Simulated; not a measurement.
All numbers below come from DFT PBE, scalar-relativistic, plane waves, PAW. All cells share a 420 eV cutoff and Γ-centred k meshes spaced at most about 0.3 Å⁻¹ (about 0.25 or finer for metals, 2π included). No spin polarisation.

These are static total energies at zero pressure.

Two relaxed structures of Sn2HgBN3:

1. Space group C2 (No. 5), monoclinic, a = 9.047 Å, b = 5.225 Å, c = 7.806 Å, β = 112.2°. Sn has 3 N at 2.07 Å and 1 Hg at 2.78 Å; B has 3 N at 1.46 Å; Hg is surrounded by 2 Sn at 2.78 Å; N on a site of symmetry 2 is surrounded by 1 B at 1.46 Å and 2 Sn at 2.07 Å; N on a site of symmetry 1 is surrounded by 1 B at 1.46 Å and 2 Sn at 2.07 Å.

2. Space group P31m (No. 157), trigonal, a = 5.393 Å, c = 7.914 Å. Sn has 3 N at 2.11 Å, 3 Sn at 3.11 Å, 3 B at 3.19 Å, 3 N at 3.52 Å, 3 N at 4.50 Å and 3 Hg at 4.67 Å; B is surrounded by 3 N at 1.47 Å, 6 Sn at 3.19 Å, 1 Hg at 3.74 Å, 3 N at 3.93 Å and 1 Hg at 4.17 Å; Hg is surrounded by 1 B at 3.74 Å, 3 N at 3.99 Å, 1 B at 4.17 Å, 3 N at 4.45 Å and 6 Sn at 4.67 Å (long contacts); N is surrounded by 1 B at 1.47 Å, 2 Sn at 2.11 Å, 2 N at 2.54 Å, 4 N at 3.44 Å, 2 Sn at 3.52 Å, 1 B at 3.93 Å, 1 Hg at 3.99 Å and 1 Hg at 4.45 Å.

Question: Which form is favoured at zero pressure, and by what margin per atom?

Answer: Cell 1 is lower, by 291 meV/atom. Cell 1 has space group C2 (No. 5), 24.4 Å³/atom and a gap of 1.22 eV on its mesh; cell 2 has space group P31m (No. 157), 28.5 Å³/atom and no gap. The shortest distance is 1.46 Å (B–N) in cell 1 and 1.47 Å (B–N) in cell 2. Origin: cell 1, invented, then shaken at random and relaxed again; cell 2, invented.

No dispersion correction is applied, so the spacing and binding between layers, chains or molecules are poorly described (P31m), and this can change margins and order among such cells. Spin–orbit coupling, which can matter for Hg, is left out. Kohn–Sham gaps at this level usually fall short of measured ones. The missing spin–orbit coupling can work the other way here. Cells relaxed within their symmetry can be saddle points.
